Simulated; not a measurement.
Level of theory: DFT PBE, scalar-relativistic, plane waves, PAW. All cells share a 420 eV cutoff and Γ-centred k meshes spaced at most about 0.3 Å⁻¹ (about 0.25 or finer for metals, 2π included). No spin polarisation.

These are static total energies at zero pressure.

Question: Order these relaxed structures of Zn2Pb3 by energy, lowest first, with the energy over the lowest of them.
A. Space group R-3c (No. 167), trigonal, a = 7.223 Å, c = 18.225 Å. Around Zn lie 1 Zn at 2.46 Å, 3 Pb at 2.87 Å and 3 Pb at 3.09 Å; around Pb lie 2 Zn at 2.87 Å and 2 Zn at 3.09 Å.
B. Space group Cmmm (No. 65), orthorhombic, a = 6.117 Å, b = 9.223 Å, c = 5.150 Å. Around Zn lie 2 Zn at 2.53–2.62 Å, 2 Pb at 3.04 Å, 2 Pb at 3.31 Å and 4 Pb at 3.81 Å; around Pb on a site of symmetry m2m lie 2 Zn at 3.04 Å, 4 Pb at 3.18 Å, 1 Pb at 3.73 Å and 4 Zn at 3.81 Å; around Pb on a site of symmetry mmm lie 4 Pb at 3.18 Å and 4 Zn at 3.31 Å.
C. Space group P6/mmm (No. 191), hexagonal, a = 5.398 Å, c = 5.705 Å. Zn is surrounded by 2 Pb at 2.85 Å, 3 Pb at 3.12 Å and 3 Zn at 3.12 Å; Pb on a site of symmetry 6/mmm is surrounded by 6 Zn at 3.12 Å; Pb on a site of symmetry -6m2 is surrounded by 2 Zn at 2.85 Å and 3 Pb at 3.12 Å.

Answer: A (0 meV/atom), B (73 meV/atom), C (100 meV/atom). Forms: A corundum type, R-3c; B Cmmm; C P6/mmm. Counting all near atoms (those within 1.25 times the shortest distance at each site; a plus sign parts nearer from farther groups; a slash parts the counts of unlike sites): A has Zn 1+3, Pb 4; B has Zn 2+2, Pb 6+1/8; C has Zn 8, Pb 5/6. All come from invented guesses. The lowest form computed isn't among them: it has space group P-3m1 (No. 164), 27.6 Å³/atom and lies 8 meV/atom below the best shown. Even the lowest of the cells shown lies +0.15 eV/atom against the elements.

The k mesh leaves some 4 meV/atom of noise in the energy of each metallic cell. Spin–orbit coupling, which can matter for Pb, is left out. Cells relaxed within their symmetry can be saddle points. Some structure types and database cells were kept out of the candidates from the start, so a known form may be missing.
